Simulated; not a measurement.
Theory: DFT PBE, scalar-relativistic, plane waves, PAW. Several structures of Al2GaP3 from a search were relaxed, and the powder pattern of one of them was computed from 10° to 70° in 2θ (λ = 1.5406 Å).

Cu Kα1 powder pattern (kinematic, no thermal factors).
```tsv
2θ (°)	relative intensity
15.19	29
15.19	15
20.61	44
26.46	100
26.47	50
27.91	87
29.98	72
29.99	36
30.65	6
30.65	3
31.92	11
31.92	5
33.78	13
38.84	34
38.84	17
40.93	1
40.93	1
40.94	5
41.92	5
41.93	3
43.41	7
43.41	7
45.30	6
46.71	39
46.72	78
50.26	1
50.27	1
50.27	6
50.69	78
50.69	39
53.23	4
54.48	12
54.50	6
55.29	24
55.30	47
56.51	11
56.52	6
56.91	2
58.87	3
58.89	3
60.01	2
60.40	2
60.41	2
62.31	8
62.33	4
64.56	3
65.67	2
66.72	1
```

Question: Which structure gives it?
A.

```
Al Ga P
1.0
     5.82976   -3.36468    0.00000
     5.82976    3.36468    0.00000
     0.00000    0.00000    6.38892
Al Ga P
4 2 6
Direct
  0.49970 0.16665 0.50012
  0.83335 0.50030 0.50012
  0.50030 0.83335 0.00012
  0.16665 0.49970 0.00012
  0.16651 0.83349 0.49889
  0.83349 0.16651 0.99889
  0.50016 0.83340 0.62586
  0.16660 0.49984 0.62586
  0.83280 0.16720 0.62415
  0.49984 0.16660 0.12586
  0.83340 0.50016 0.12586
  0.16720 0.83280 0.12415
```

B.

```
Al Ga P
1.0
    -1.94794    1.94794    8.25606
     1.94794   -1.94794    8.25606
     1.94794    1.94794   -8.25606
Al Ga P
2 1 3
Direct
  0.33333 0.33333 0.00000
  0.66667 0.66667 0.00000
  0.00000 0.00000 0.00000
  0.91631 0.41631 0.50000
  0.58369 0.08369 0.50000
  0.25000 0.75000 0.50000
```

C.

```
Al Ga P
1.0
     3.89485    0.00000    0.00000
    -1.94743    3.37304    0.00000
     0.00000    0.00000    9.53774
Al Ga P
2 1 3
Cartesian
  0.0000 2.2487 3.1775
  1.9474 1.1243 6.3572
  0.0000 0.0000 0.0013
  0.0000 0.0000 2.3896
  1.9474 1.1243 8.7383
  0.0000 2.2487 5.5648
```

Answer: A. Its strongest line, at 2θ = 26.46°, has d = λ/(2 sin θ) = 3.366 Å and is the (3 1 0) reflection of the conventional Cmc2_1 cell with a = 11.660 Å, b = 6.729 Å, c = 6.389 Å. The others have their strongest lines at 28.0° (P3m1); 28.0° (I-4m2). In energy it lies 7 meV/atom above the lowest of those shown.

These are computed cells and needn't be stable.

Time and hardware: 3 of the runs behind this (PBE cell relaxation; inputs of 6 to 12 atoms) took 33 to 67 s of wall time each, on 1 to 4 threads of AMD EPYC 9R45 (Zen 5) or Intel Xeon at 2.3 GHz. Launch command of the longest: `dft run input.yaml --threads 4 --pin off --max-ram 9216MiB --backend cpu --events-out ev --progress --plain --runs-dir out`. The hosts were shared with other jobs. The program was a development build.
